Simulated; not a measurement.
## Energy against total moment in FeSn$_{7}$O$_{16}$

The cell (24 atoms) is FeSn$_{7}$O$_{16}$ as a cell of a measured crystal with one cation replaced (not relaxed). One Sn of COD entry 1534785 is replaced by Fe, with no charge compensation. All atoms are displaced slightly at random. Forces or pressure are large, so the cell is far from its computed equilibrium.

```xyz
24
Lattice="4.7456 0.0000 0.0000 0.0000 9.4912 0.0000 0.0000 0.0000 6.3860" Properties=species:S:1:pos:R:3 pbc="T T T"
O     1.4201    1.4693    0.0389
O     1.4287    1.4603    3.1706
O     1.4248    6.2040    6.3673
O     1.5066    6.1991    3.2907
O     0.8903    3.7625    1.6707
O     0.8787    3.8031    4.8047
O     0.9245    8.5875    1.5513
O     0.8404    8.5163    4.8354
O     3.3235    3.2756    0.0430
O     3.2857    3.3330    3.1047
O     3.2494    8.0553    6.3502
O     3.2654    8.1196    3.1756
O     3.7610    0.9116    1.6111
O     3.8847    0.8433    4.8024
O     3.7934    5.6461    1.5901
O     3.7684    5.5952    4.7591
Sn    4.7013    0.0148    6.3554
Sn    4.7164    9.4787    3.1022
Fe    4.7403    4.7940    0.0603
Sn    4.6410    4.7349    3.2361
Sn    2.3644    2.3390    1.5397
Sn    2.3739    2.3715    4.8616
Sn    2.3241    7.1325    1.6660
Sn    2.3854    7.0493    4.7712
```

Numbers behind element symbols give the atom's place in this list.

All numbers below come from DFT, LDA+U, PAW, plane waves, scalar-relativistic.

```
Hubbard term (Dudarev form) : U − J = 5.3 eV on Fe d, on Löwdin-orthonormalised all-electron atomic orbitals
Plane-wave cutoff           : 420 eV
k-point mesh                : 2×1×2 (Γ-centred)
Occupations                 : Fermi–Dirac smearing, 0.01 eV
```

Moments by site are taken inside atomic spheres; the rest lies between them.

A static U favours moments and orbital order; the result depends on U and need not be the measured state.

The mesh is coarse, so energy differences (and at times their sign) aren't converged.

Each run fixes N↑ − N↓ and starts with that moment spread in parallel over the Fe atoms; no search for lower states follows. F is the free energy per cell, and F(lowest) that of the lowest run, the runs with a free moment included. A row is the solution that its start led to, not a proven minimum at that M. The run at M = 0 starts without moments and gives the spin-unpolarised solution. The cell holds one magnetic atom, so only parallel order fits; orders in a larger cell may lie lower. The program warns that the SCF threshold is loose for stress, so pressures can be off by 0.1 GPa or more.

The run at M = 4.00 μB took 6.7 s on 4 threads of Arm Neoverse V2, on a shared host, peak memory 1.1 GiB.

```csv
fixed M (μB/cell),F − F(lowest) (meV/cell),moments of O5 O6 Fe19 (μB),absolute moment (μB),pressure (GPa)
0.00,2407,0.00 0.00 0.00,0.00,-5.4
2.00,638,-0.19 -0.16 2.75,4.22,-3.9
4.00,71,-0.06 -0.05 3.82,4.80,-2.9
6.00,123,0.28 0.20 3.94,6.04,-1.8
```

The lowest fixed-moment run is the one at M = 4.00 μB (71 meV). With the constraint released: “usual moment, free total moment [Fe19 4.00 μB]” ends at 4.50 μB, 0 meV; “usual moment scaled by 0.1, free total moment [Fe19 0.40 μB]” ends at 2.08 μB, 637 meV. At M = 2.00 μB the absolute moment far exceeds M, as opposite spins partly cancel within or between atoms, so the M = 0 row needn't join the others.
